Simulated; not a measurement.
# Tl2HgGeSe4: further runs on the relaxed cell

An exercise on one series of results from a longer session: the logs are not shown, and one member is left open.

Computed with an electronic-structure code (DFT PBE, scalar-relativistic, plane waves, PAW, unless a step's input says otherwise).

## Starting point

Symmetry: I-42m, No. 121, tetragonal system. The conventional cell has a = 8.197 Å, b = 8.197 Å, c = 6.927 Å, α = 90.00°, β = 90.00°, γ = 90.00°. Tl (site symmetry 222) has 8 Se at 3.40 to 3.65 Å and 2 Tl at 3.46 Å as nearest neighbours. Ge (site symmetry -42m) is surrounded by 4 Se at 2.41 Å. Hg (site symmetry -42m) has 4 Se at 2.75 Å as nearest neighbours. Se (site symmetry m) has 1 Ge at 2.41 Å and 1 Hg at 2.75 Å and 2 Tl at 3.40 Å as nearest neighbours.

As a file:

```cif
data_structure
_symmetry_space_group_name_H-M 'P 1'
_symmetry_Int_Tables_number 1
_cell_length_a 6.7521
_cell_length_b 6.7521
_cell_length_c 6.7521
_cell_angle_alpha 105.254
_cell_angle_beta 105.254
_cell_angle_gamma 118.282
_cell_volume 232.71
loop_
_atom_site_label
_atom_site_type_symbol
_atom_site_fract_x
_atom_site_fract_y
_atom_site_fract_z
_atom_site_occupancy
Tl1 Tl 0.50000 0.00000 0.50000 1
Tl2 Tl 0.00000 0.50000 0.50000 1
Ge1 Ge 0.00000 0.00000 0.00000 1
Hg1 Hg 0.50000 0.50000 0.00000 1
Se1 Se 0.37789 0.37789 0.32796 1
Se2 Se 0.62211 0.95008 0.00000 1
Se3 Se 0.04992 0.04992 0.67204 1
Se4 Se 0.95008 0.62211 0.00000 1
```

This cell was relaxed beforehand with the same method: volume 29.09 Å³/atom, gap on the mesh 0.82 eV.

Set-up of the first run:

File input.yaml:

```yaml
crystal:
  lattice:
    - [-4.0985758076, 4.0985758076, 3.4633272465]
    - [4.0985758076, -4.0985758076, 3.4633272465]
    - [4.0985758076, 4.0985758076, -3.4633272465]
  atoms:
    - { symbol: Tl, position: [0.5, 0.0, 0.5] }
    - { symbol: Tl, position: [0.0, 0.5, 0.5] }
    - { symbol: Ge, position: [0.0, 0.0, 0.0] }
    - { symbol: Hg, position: [0.5, 0.5, 0.0] }
    - { symbol: Se, position: [0.3778869108, 0.3778869108, 0.32796379] }
    - { symbol: Se, position: [0.6221130892, 0.9500768792, 0.0] }
    - { symbol: Se, position: [0.0499231208, 0.0499231208, 0.67203621] }
    - { symbol: Se, position: [0.9500768792, 0.6221130892, 0.0] }
basis:
  ecutwfc: 420
kpoints:
  mp_grid: { grid: [8, 8, 8] }
hamiltonian:
  xc: pbesol
scf:
  occupations: { method: gaussian, width: 0.02 }
output:
  forces: true
  stress: true
  eigenvalues: true
relax:
  adjacent_minimum: "off"
  f_tol: 0.005
  max_steps: 50
  cell: { stress_tol: 0.05 }
```

Launch:

```sh
$ dft run input.yaml --threads 4 --pin off --max-ram 10240MiB --backend cpu --events-out ev --progress --plain --runs-dir out
```

Steps of the session up to this table: Relaxing with PBEsol; The cell under PBE+D3(BJ); Relaxing with LDA; The cell under r2SCAN.

One table of the session follows, with a row left open; its other results are not shown here.

It belongs to the step «Relaxed cells side by side». 

```
functional  a (Å)  b (Å)  c (Å)  volume (Å³/atom)  gap on the mesh (eV)
       PBE  6.752  6.752  6.752             29.09                  0.82
    PBEsol  6.534  6.534  6.534             26.41                  0.40
PBE+D3(BJ)  6.576  6.576  6.576             26.95                  0.48
       LDA  6.434  6.434  6.434             25.22                  0.18
    r2SCAN      ?      ?      ?                 ?                     ?
```

Estimate the missing values for r2SCAN.

As computed: a (Å): 6.670; b (Å): 6.670; c (Å): 6.670; volume (Å³/atom): 28.06; gap on the mesh (eV): 1.10. In the column «a (Å)» it lies between PBE+D3(BJ) (6.576) and PBE (6.752).

Limits of these values: Warnings in the runs' records: dispersion switch in reach, relaxed geometry near dispersion switch.

Wall time of the runs with 8 atoms in the input, where recorded: PBEsol cell relaxation, 2.1 min; PBE+D3(BJ) cell relaxation, 2.2 min; LDA cell relaxation, 2.2 min; PBE cell relaxation, 2.3 min; r2SCAN cell relaxation, 3.5 min. They ran on 4 threads of Intel Xeon Platinum 8259CL (Skylake/Cascade Lake). The times give a sense of scale, and aren't a controlled comparison. The hosts were shared, and the program was a development build.
